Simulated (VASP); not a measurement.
# BN: RPA pressure from two volumes

BN, F-43m (no. 216), 2 atoms in the cell. PBE, RPA total energies; PAW potentials N_GW, B_GW (PBE set).

k mesh of the exchange step: 10 × 10 × 10; Volumes (share of the given one): 0.97, 1.03; Procedure: DFT and exact exchange, then all-in-one ACFDT.

## Input

INCAR.step1:
```
ALGO = Normal
EDIFF = 1E-8
ENCUT = 600
GGA = PE
ISMEAR = 0
KPAR = 4
LASPH = T
LCHARG = F
LREAL = F
LWAVE = T
PREC = Accurate
SIGMA = 0.05
```

INCAR.step2:
```
AEXX = 1.0
AGGAC = 0.0
ALDAC = 0.0
ALGO = Eigenval
EDIFF = 1E-8
ENCUT = 600
GGA = PE
HFRCUT = -1
ISMEAR = 0
KPAR = 4
LASPH = T
LCHARG = F
LHFCALC = T
LREAL = F
LWAVE = F
NELM = 1
PREC = Accurate
PRECFOCK = Fast
SIGMA = 0.05
```

INCAR.step3:
```
ALGO = ACFDT
EDIFF = 1E-8
ENCUT = 600
ESF_SPLINES = T
GGA = PE
ISMEAR = 0
LASPH = T
LCHARG = F
LREAL = F
LWAVE = F
NOMEGA = 16
PREC = Accurate
PRECFOCK = Fast
SIGMA = 0.05
```

KPOINTS.step1:
```
Automatic mesh
0
Gamma
  10 10 10
  0 0 0
```

KPOINTS.step3:
```
Automatic mesh
0
Gamma
  6 6 6
  0 0 0
```

POSCAR.step1:
```
BN
1.0
    0.0000000000      1.7946866064      1.7946866064
    1.7946866064      0.0000000000      1.7946866064
    1.7946866064      1.7946866064      0.0000000000
N B
1 1
Direct
    0.2500000000      0.2500000000      0.2500000000
    0.0000000000      0.0000000000      0.0000000000
```

POSCAR.step4:
```
BN
1.0
    0.0000000000      1.8309526724      1.8309526724
    1.8309526724      0.0000000000      1.8309526724
    1.8309526724      1.8309526724      0.0000000000
N B
1 1
Direct
    0.2500000000      0.2500000000      0.2500000000
    0.0000000000      0.0000000000      0.0000000000
```

Commands (each step's output is kept before the next begins):
```
cat potpaw_PBE.64/N_GW/POTCAR potpaw_PBE.64/B_GW/POTCAR > POTCAR
cp INCAR.step1 INCAR
cp KPOINTS.step1 KPOINTS
cp POSCAR.step1 POSCAR
mpirun -np 4 vasp_std > vasp.out
cp INCAR.step2 INCAR
mpirun -np 4 vasp_std > vasp.out
rm WAVECAR CHG
cp INCAR.step3 INCAR
cp KPOINTS.step3 KPOINTS
mpirun -np 4 vasp_std > vasp.out
rm WAVECAR CHG
cp INCAR.step1 INCAR
cp KPOINTS.step1 KPOINTS
cp POSCAR.step4 POSCAR
mpirun -np 4 vasp_std > vasp.out
cp INCAR.step2 INCAR
mpirun -np 4 vasp_std > vasp.out
rm WAVECAR CHG
cp INCAR.step3 INCAR
cp KPOINTS.step3 KPOINTS
mpirun -np 4 vasp_std > vasp.out
```

## Result

- RPA pressure (GPa): -1.5
- Volumes (Å³/atom): 5.781, 6.138
- Energy, smaller less larger volume (meV/atom): -3.3
- Pressure with exact exchange and no correlation (GPa): -12.6
- Pressure from correlation alone (GPa): 11.1
- Pressure in PBE (GPa): -0.1

The pressure is the energy difference between the two volumes (0.97 and 1.03 of the given one) over their difference.

VASP 6.6.1 took 384 s on 4 cores (Intel Xeon 6975P-C (Granite Rapids)), a shared host.
